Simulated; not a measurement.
One structure, 3 elements: LiBe3, NaBe3, KBe3

Plane-wave DFT with scalar-relativistic PAW potentials, cutoff 420 eV, Γ-centred meshes chosen by cell and gap, Gaussian smearing with energies taken to zero width. Every cell was relaxed (cell and atoms) in a run of its own, within the symmetry of its start. Functional: PBE.

All members share space group Fm-3m and the same sites; only the element on one set of sites changes (Li, Na, K). Members needn't be the stable form of their composition. Energies over the elements, where given, are against the elements' standard states in the same functional (H₂, N₂, O₂ and halogens uncorrected, Hg as a solid). The first member:

Space group Fm-3m (No. 225). a = 5.225 Å, b = 5.225 Å, c = 5.225 Å, α = 90.00°, β = 90.00°, γ = 90.00°
```csv
atom,site,symmetry,x,y,z
Li,4a,m-3m,0.0000,0.0000,0.0000
Be,4b,m-3m,0.5000,0.0000,0.0000
Be,8c,-43m,0.2500,0.7500,0.7500
```

**Question.** How do size, gap and binding change down the group?

**Answer.**
```tsv
compound	V (Å³/atom)	a (Å)	energy over elements (eV/atom)
LiBe3	8.91	5.225	0.131
NaBe3	11.94	5.760	0.766
KBe3	16.63	6.432	1.368
```

Over the series the volume grows at each step down the group; all are metallic on the mesh; none is bound against its elements in this structure, and Li comes closest.

Timing: 7 timed runs behind this took 2.2 to 17 s of wall time each (median 4.4 s), on one thread of Arm Neoverse N1 or Intel Xeon 6975P-C (Granite Rapids), where recorded. Launch command of the longest: `dft run input.yaml --threads 1 --pin off --max-ram 2560MiB --backend cpu --events-out ev --progress --plain --runs-dir out`. Some hosts were shared, and the program was a development build.
